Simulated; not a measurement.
The calculation used an electronic-structure code, DFT PBE, scalar-relativistic, plane waves, PAW, and for the lanthanide a 4f-in-core norm-conserving potential. All cells share a 660 eV cutoff and Γ-centred k meshes spaced at most about 0.3 Å⁻¹ (about 0.25 or finer for metals, 2π included). No spin polarisation.

These are static total energies at zero pressure.

Task: Which of these relaxed structures of PrS2 is the lowest in energy?
A.

```cif
data_structure
_symmetry_space_group_name_H-M 'Cmcm'
_symmetry_Int_Tables_number 63
_cell_length_a 3.8903
_cell_length_b 21.1718
_cell_length_c 3.8993
_cell_angle_alpha 90.000
_cell_angle_beta 90.000
_cell_angle_gamma 90.000
_cell_volume 321.16
loop_
_atom_site_label
_atom_site_type_symbol
_atom_site_symmetry_multiplicity
_atom_site_Wyckoff_symbol
_atom_site_fract_x
_atom_site_fract_y
_atom_site_fract_z
_atom_site_occupancy
Pr1 Pr 4 c 0.50000 0.64270 0.75000 1
S1 S 4 c 0.50000 0.90047 0.75000 1
S2 S 4 c 0.00000 0.75002 0.75000 1
```

B.

```cif
data_structure
_symmetry_space_group_name_H-M 'P4/nmm:1'
_symmetry_Int_Tables_number 129
_cell_length_a 4.0046
_cell_length_b 4.0046
_cell_length_c 8.2982
_cell_angle_alpha 90.000
_cell_angle_beta 90.000
_cell_angle_gamma 90.000
_cell_volume 133.08
loop_
_atom_site_label
_atom_site_type_symbol
_atom_site_symmetry_multiplicity
_atom_site_Wyckoff_symbol
_atom_site_fract_x
_atom_site_fract_y
_atom_site_fract_z
_atom_site_occupancy
Pr1 Pr 2 c 0.50000 0.00000 0.27385 1
S1 S 2 c 0.50000 0.00000 0.63319 1
S2 S 2 a 0.00000 0.00000 0.00000 1
```

C.

```cif
data_structure
_symmetry_space_group_name_H-M 'Cmmm'
_symmetry_Int_Tables_number 65
_cell_length_a 5.5315
_cell_length_b 7.1371
_cell_length_c 3.7972
_cell_angle_alpha 90.000
_cell_angle_beta 90.000
_cell_angle_gamma 90.000
_cell_volume 149.91
loop_
_atom_site_label
_atom_site_type_symbol
_atom_site_symmetry_multiplicity
_atom_site_Wyckoff_symbol
_atom_site_fract_x
_atom_site_fract_y
_atom_site_fract_z
_atom_site_occupancy
Pr1 Pr 2 b 0.50000 0.00000 0.00000 1
S1 S 4 f 0.25000 0.25000 0.50000 1
```

Result: B. The next of these, A, lies 117 meV/atom higher. Forms: B P4/nmm; A Cmcm; C Cmmm. Counting S atoms around Pr (those within 1.25 times the shortest such distance or 1.15 times the sum of covalent radii, 1.27 where that leaves under three): B has Pr 9; A has Pr 8; C has Pr 8. All come from invented guesses. The lowest form computed isn't among them: it has space group P2_1/c (No. 14), 22.7 Å³/atom, is reached from a cell as deposited in COD and lies 76 meV/atom below the best shown.

Weakly bound directions are ill-defined at this level, which has no dispersion term (Cmcm), and this can change margins and order among such cells. In Cmmm an odd number of valence electrons (the lanthanide is held trivalent, its 4f shell in the core) allows no gap without spin; another valence of the lanthanide, a larger cell or a magnetic state could open one. Cells relaxed within their symmetry can be saddle points. Some structure types and database cells were kept out of the candidates from the start, so a known form may be missing.

The lanthanide is trivalent by construction, without f bands, f moments or other valences.
